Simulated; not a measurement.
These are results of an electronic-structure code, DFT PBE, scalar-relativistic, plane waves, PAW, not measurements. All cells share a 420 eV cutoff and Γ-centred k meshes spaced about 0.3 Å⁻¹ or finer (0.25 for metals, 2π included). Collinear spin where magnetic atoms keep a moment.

These are static total energies at zero pressure.

Compare these two cells of ZnPd4F3, each relaxed at this level.

1. (ferromagnetic moments up to 0.7 μB)

```xyz
8
Lattice="4.7494 0.0000 0.0000 -2.3747 4.1131 0.0000 0.0000 0.0000 5.7608" Properties=species:S:1:pos:R:3 pbc="T T T"
Zn    0.0000    0.0000    4.8892
Pd    0.0000    2.7421    0.5404
Pd    2.3747    1.3710    0.5160
Pd    2.3747    1.3710    3.3532
Pd    0.0000    0.0000    1.5313
F    -1.1703    3.4178    3.4284
F     0.0000    1.3907    3.4284
F     1.1703    3.4178    3.4284
```

2. (no moments)

```xyz
8
Lattice="4.4684 0.0000 0.0000 0.0000 4.4684 0.0000 0.0000 0.0000 5.6990" Properties=species:S:1:pos:R:3 pbc="T T T"
Zn    0.0000    0.0000    2.8495
Pd    0.0000    2.2342    4.2439
Pd    2.2342    0.0000    4.2439
Pd    0.0000    2.2342    1.4551
Pd    2.2342    0.0000    1.4551
F     0.0000    0.0000    0.0000
F     2.2342    2.2342    4.3166
F     2.2342    2.2342    1.3824
```

Question: Which form is favoured at zero pressure, and by what margin per atom?

Answer: They are level within the accuracy (3 meV/atom apart, with cell 1 the lower in these runs). Cell 1 has space group P3m1 (No. 156), 14.1 Å³/atom and no gap on its mesh; cell 2 has space group P4/mmm (No. 123), 14.2 Å³/atom and no gap. Counting F atoms around Pd and Zn (those within 1.25 times the shortest such distance or 1.15 times the sum of covalent radii; a plus sign parts nearer from farther groups; the shortest distance is added where it is long for a bond; a slash parts the counts of unlike sites), cell 1 has Zn 3, Pd 3 from 2.4 Å/6 from 2.4 Å/6 from 3.2 Å/12 from 3.7 Å and cell 2 has Zn 2+8 from 2.8 Å, Pd 2+2. Their magnetic states differ too, which can make part of the margin. Both come from trial cells of a structure search, whose lowest cell (Cmmm, 15.0 Å³/atom) lies 61 meV/atom below the lower of the two.

The k mesh leaves some 4 meV/atom of noise in the energy of each metallic cell. In P4/mmm an odd number of electrons in the primitive cell allows no gap without spin; a larger cell or a magnetic state could open one. The magnetic state reached may not be the lowest. Trial moments fell under 0.15 μB along the way in P4/mmm; another start might hold them. Cells relaxed within their symmetry can be saddle points. Some structure types and database cells were kept out of the candidates from the start, so a known form may be missing.

Wall time of the runs with 8 atoms in the input, where recorded: PBE single point (2 runs), 18 to 19 s each; PBE cell relaxation (3 runs), 1.7 to 4.6 min each. They ran on one thread of Intel Xeon 6975P-C (Granite Rapids). Launch command: `dft run input.yaml --threads 1 --pin off --max-ram 2560MiB --backend cpu --events-out ev --progress --plain --runs-dir out`. This isn't a like-for-like benchmark. The hosts were shared, and the program was a development build.
